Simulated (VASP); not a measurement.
Wanted: the native input for a VASP 6.6.1 run.

```yaml
Task: single point
Functional: PBE
Potentials_or_basis: VASP PAW PBE potentials, release 64 (O, Si)
Cutoff: 520 eV
k_mesh: 4 × 4 × 2
Occupations: fermi-dirac, width 0.05 eV
Spin: no spin polarisation
Dipole_correction: no
Further_INCAR_settings: ALGO = Fast; EDIFF = 1e-06; NBANDS = 41
```

The structure of Si3O8 (a cell with a defect) lies in POSCAR:

```
Si3O8
1.0
   -2.1892990000      2.2075930000      3.3618700000
    4.5355250000      0.0059860000      0.0989250000
    2.2012710000      6.9158030000     -3.5460690000
O Si
8 3
Direct
    0.3031500010      0.2947490291      0.0677124279
    0.8329894045      0.2885045380      0.5665260323
    0.2230361970      0.1421188077      0.4880623594
    0.7275145638      0.1264923013      0.9904132259
    0.0663088569      0.9765499210      0.8028667682
    0.5623342509      0.9632635558      0.3094975014
    0.3796496457      0.6000263011      0.6438617963
    0.9043193528      0.6302493438      0.1400617187
    0.0011486835      0.0086401961      0.9993957974
    0.5054054361      0.0021820666      0.5015001780
    0.6243823268      0.2590409915      0.1288477024
```

The cell was built by a generator and needn't be a form met in nature.

The input as run:

INCAR

```
SYSTEM = Si3O8
PREC = Accurate
ENCUT = 520
EDIFF = 1E-6
ISMEAR = -1
SIGMA = 0.05
LREAL = .FALSE.
LASPH = .TRUE.
NELM = 100
ALGO = Fast
ISIF = 2
LWAVE = .FALSE.
LCHARG = .FALSE.
GGA = PE
NBANDS = 41
```

KPOINTS

```
Automatic mesh
0
G
  4 4 2
  0 0 0
```

Potentials or basis: VASP PAW PBE potentials, release 64 (O, Si).

Command:

```bash
$ cat potpaw_PBE.64/O/POTCAR potpaw_PBE.64/Si/POTCAR > POTCAR
$ mpirun -np 1 vasp_std > vasp.out
```

Results of the run:

```yaml
Pressure: 5.3 GPa
Largest_force: 2.506 eV/Å
Band_gap_on_the_k_mesh: none (metal or under the smearing width)
```

Caveat: the k mesh is coarse (spacing up to 0.41 Å⁻¹), so the values aren't converged.

Wall time 110 s on 1 thread of Intel(R) Xeon(R) 6975P-C (Granite Rapids) (shared host), peak memory 0.29 GiB.
